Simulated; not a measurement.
Polymorphs of HfSc2N2

The calculation used DFT PBE, scalar-relativistic, plane waves, PAW. Settings: cutoff 420 eV, Γ-centred meshes spaced at most about 0.3 Å⁻¹, and about 0.25 Å⁻¹ or finer for metals (2π included), Gaussian smearing. No spin polarisation.

The zero of energy is the elements' standard structures at the same level (N₂ as a molecule); no fitted shifts are applied.

These are static total energies at zero pressure. Only the structures computed here compete, so a lower one can exist. Spin–orbit coupling, which can matter for Hf, is left out.

Invented guesses were relaxed alike, and ends that match in structure were merged. ΔE counts from the first row. Coordination counts N atoms around Hf and Sc (those within 1.25 times the shortest such distance or 1.15 times the sum of covalent radii; a plus sign parts nearer from farther groups; the shortest distance is added where it is long for a bond). The ends were matched against large subsets of the Crystallography Open Database and the Materials Project, so a missing match doesn't prove that a structure is unreported.

```tsv
#	reached from	type and space group	atoms	Å³/atom	coordination	ΔE (meV/atom)	gap on mesh (eV)	in databases
1	Tm2SO2 type (P-3m1)	P-3m1 (No. 164)	5	16.3	Hf 6 from 3.2 Å, Sc 3+1	0	0.00	no match
2	PrCo2Si2 type (I4/mmm)	I4/mmm (No. 139)	5	15.0	Hf 8 from 3.1 Å, Sc 4	149	0.00	no match
3	PrNi2Sn2 type (I4/mmm)	ThCr2Si2, I4/mmm (No. 139)	5	13.5	Hf 8, Sc 4	555	0.00	no match
4	random cell	I4/mmm (No. 139)	5	15.7	Hf 2, Sc 4+4	843	0.00	no match
5	random cell	P6/mmm (No. 191)	5	26.8	Hf 2, Sc 6+6 from 3.7 Å	1223	0.00	no match
6	random cell	P4/mmm (No. 123)	5	31.6	Hf 2, Sc 4+4 from 3.4 Å	1498	0.00	no match
7	random cell	Fd-3m (No. 227)	10	30.9	Hf 12 from 4.4 Å, Sc 6 from 3.8 Å	4730	0.00	no match
```

The lowest: Space group P-3m1 (No. 164), trigonal, a = 3.583 Å, c = 7.326 Å. Hf has 6 N at 3.25 Å, 6 Sc at 3.26 Å and 6 Hf at 3.58 Å; Sc has 3 N at 2.07 Å, 1 N at 2.30 Å, 3 Sc at 3.08 Å and 3 Hf at 3.26 Å; N is surrounded by 3 Sc at 2.07 Å, 1 Sc at 2.30 Å, 3 N at 3.11 Å and 3 Hf at 3.25 Å. Its energy over the elements is −0.72 eV/atom. Whether it is stable depends on the other phases of the system, which aren't compared here. An observed structure of this formula, if there is one, may be missing.

```cif
data_structure
_symmetry_space_group_name_H-M 'P-3m1'
_symmetry_Int_Tables_number 164
_cell_length_a 3.5827
_cell_length_b 3.5827
_cell_length_c 7.3263
_cell_angle_alpha 90.000
_cell_angle_beta 90.000
_cell_angle_gamma 120.000
_cell_volume 81.44
loop_
_atom_site_label
_atom_site_type_symbol
_atom_site_symmetry_multiplicity
_atom_site_Wyckoff_symbol
_atom_site_fract_x
_atom_site_fract_y
_atom_site_fract_z
_atom_site_occupancy
Hf1 Hf 1 a 0.00000 0.00000 0.00000 1
Sc1 Sc 2 d 0.33333 0.66667 0.34441 1
N1 N 2 d 0.33333 0.66667 0.65808 1
```

The second: Space group I4/mmm (No. 139), tetragonal, a = 4.012 Å, c = 9.348 Å. Hf has 10 Sc at 3.07–3.26 Å and 8 N at 3.08 Å; around Sc lie 4 N at 2.14 Å, 5 Hf at 3.07–3.26 Å and 5 Sc at 3.20 Å; N is surrounded by 4 Sc at 2.14 Å, 4 N at 2.84 Å and 4 Hf at 3.08 Å. Counting N atoms around Hf and Sc, the first has Hf 6 from 3.2 Å, Sc 3+1 and the second has Hf 8 from 3.1 Å, Sc 4. Cells relaxed within their symmetry can be saddle points.

```
Hf Sc N
1.0
    -2.00623    2.00623    4.67391
     2.00623   -2.00623    4.67391
     2.00623    2.00623   -4.67391
Hf Sc N
1 2 2
Cartesian
  0.0000 0.0000 0.0000
  0.0000 0.0000 6.2744
  0.0000 0.0000 3.0734
  0.0000 2.0062 2.3370
  2.0062 0.0000 2.3370
```

Some structure types and database cells were kept out of the candidates from the start, so a known form may be missing.
